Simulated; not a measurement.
**Structure optimisation: nickel, beta-Sn type**

Method: DFT, revPBE, plane waves (420 eV) with PAW, scalar-relativistic. (PAW data from PBE, frozen cores regenerated.)

k-point mesh 15×15×10, Fermi-Dirac smearing 0.05 eV, starting moments 0.80, -0.80 μB. Cell and atoms relax.

Starting structure:

```xyz
2
Lattice="-2.1911 2.1911 1.1963 2.1911 -2.1911 1.1963 2.1911 2.1911 -1.1963" Properties=species:S:1:pos:R:3 pbc="T T T"
Ni    0.0000    0.0000    0.0000
Ni    0.0000    2.1911    0.5982
```

**Question.** What cell does the relaxation end in?

**Answer.** P6_3/mmc (spin ignored) with a = 2.503 Å, c = 4.112 Å (c/a = 1.643); 11.15 Å³ per atom against 11.49 at the start (-2.9 %).

The cell has left the beta-Sn structure type; it ends in P6_3/mmc.

**Question.** How much energy does the relaxation gain?

**Answer.** 455.8 meV per atom.

The k-point mesh keeps fewer symmetry operations than the starting structure has, so the cell can leave it.

**Question.** Which magnetic state does it end in?

**Answer.** ferromagnetic, net 0.65 μB per atom; moments 0.70 ×2 μB.

Time and hardware: the revPBE relaxation behind this (2 atoms in its input) needed 24 min of wall time on 2 threads of Arm Neoverse V2. The host was shared, and the program was a development build.
